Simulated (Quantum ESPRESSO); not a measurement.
AgAu:

```
Ag Au
1.0
     3.05738    0.00000    0.00000
     0.00000    3.05738    0.00000
     0.00000    0.00000    4.29529
Ag Au
1 1
Direct
  0.00000 0.00000 0.00000
  0.50000 0.50000 0.50000
```

The cell was built by a generator and needn't be a form met in nature.

| Property | Result |
| --- | --- |
| Program | Quantum ESPRESSO 7.5 |
| Task | single point |
| Functional | PBE |
| Potentials or basis | SSSP 1.3 efficiency PBE |
| Cutoff | 816 eV |
| Density cutoff | 3265 eV |
| k mesh | 9 × 9 × 6 |
| Occupations | fermi-dirac, width 0.05 eV |
| Spin | no spin polarisation |

On this cell: pressure -9.8 GPa; largest force under 0.003 eV/Å; band gap on the k mesh none (metal or under the smearing width).

The same run follows on a disturbed copy (atoms moved at random, drawn with an rms of 0.05 Å):

```
Ag Au
1.0
     3.05738    0.00000    0.00000
     0.00000    3.05738    0.00000
     0.00000    0.00000    4.29529
Ag Au
1 1
Cartesian
  0.0263 -0.0094 -0.0295
  1.5104 1.5387 2.1473
```

Q: What changes?

A: The energy (extrapolated to zero smearing) moves by +1.2 meV/atom; pressure -9.7 GPa; largest force 0.089 eV/Å; band gap on the k mesh none (metal or under the smearing width).

Forces on the atoms (eV/Å):
```
Ag  -0.047  0.021  0.073
Au   0.047 -0.021 -0.073
```

Stress tensor (GPa, compression positive):
```
-10.13  -0.02  -0.05
 -0.02 -10.12   0.02
 -0.05   0.02  -8.95
```

Of two timed runs behind this (PBE single point; inputs of 2 atoms), the shorter took 52 s of wall time and the longer 3.8 min, on one thread of Arm Neoverse V1. Launch command: `OMP_NUM_THREADS=1 pw.x -in pw.in > pw.out`. The hosts were shared, so the times are rough.
